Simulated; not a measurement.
# ThN (PbO type): other levels of theory at one geometry

An exercise on one series of results from a longer session: the logs are not shown, and one member is left open.

Program: an electronic-structure code. Level of theory: DFT at several levels, plane waves, PAW. These are calculated values, not measurements.

1 further run of the same task is left out (it didn't finish).

## The structure to begin with

It takes space group P4/nmm (No. 129, tetragonal). The conventional cell has a = 4.162 Å, b = 4.162 Å, c = 5.958 Å, α = 90.00°, β = 90.00°, γ = 90.00°. Th (site symmetry 4mm) has 4 N at 2.35 Å as nearest neighbours. N (site symmetry -4m2) has 4 Th at 2.35 Å as nearest neighbours.

Structure file:

```
CELL_PARAMETERS angstrom
4.16154 0.00000 0.00000
0.00000 4.16154 0.00000
0.00000 0.00000 5.95801
ATOMIC_POSITIONS crystal
Th 0.50000 0.00000 0.18399
Th 0.00000 0.50000 0.81601
N 0.00000 0.00000 0.00000
N 0.50000 0.50000 0.00000
```

An earlier run at PBE left this cell at 25.796 Å³/atom and 0.00 GPa (8×8×6 mesh), a metal on this mesh.

Levels to run: PBE+SOC; r²SCAN; PBEsol; LDA; HSE06. Hardware: 2 threads of Arm Neoverse V1, shared host.

Set-up of the first run:

Input file input.yaml:

```yaml
crystal:
  lattice:
    - [4.1615358226, 0.0, 0.0]
    - [0.0, 4.1615358226, 0.0]
    - [0.0, 0.0, 5.9580050125]
  atoms:
    - { symbol: Th, position: [0.5, 0.0, 0.1839852971] }
    - { symbol: Th, position: [0.0, 0.5, 0.8160147029] }
    - { symbol: "N", position: [0.0, 0.0, 0.0] }
    - { symbol: "N", position: [0.5, 0.5, 0.0] }
basis:
  ecutwfc: 420
  ecutrho_ratio: 4
kpoints:
  mp_grid: { grid: [8, 8, 6] }
hamiltonian:
  xc: pbe
scf:
  occupations: { method: gaussian, width: 0.05 }
output:
  forces: true
  stress: true
  eigenvalues: true
  populations: true
  hubbard: { sites: [{ species: Th, l: f }] }
  dos: { projected: true, de: 0.02 }
  write_density: true
  write_potential: true
  elf: true
  volumetric_format: npy
magnetization:
  noncollinear: true
  spin_orbit: true
```

Started as:

```console
$ dft run input.yaml --threads 2 --pin off --max-ram 3072MiB --backend cpu --events-out ev --progress --plain --runs-dir out
```

Steps of the session up to this table: PBE+SOC; r²SCAN; PBEsol; LDA; HSE06.

One of the session's tables, all rows but one given; the rest of the session is left out.

| level | pressure (GPa) |
| --- | --- |
| PBE | 0.0 |
| LDA | -4.7 |
| PBEsol | -2.9 |
| PBE+SOC | ? |
| r²SCAN | 0.0 |
| HSE06 | -1.4 |

Estimate the missing values for PBE+SOC.

The run gave: pressure (GPa): -0.5. In the column «pressure (GPa)» it lies between HSE06 (-1.4) and PBE (0.0).

The pressure runs from -4.7 GPa (LDA) to 0.0 GPa (PBE); a negative pressure means that level wants a smaller cell, a positive one a larger cell. Total energies of different levels have different zeros and can't be compared.

Caveats from the session: Warnings in the runs' records: filled band counts differ across k points, stress exchange threshold loose, stress scf threshold loose.
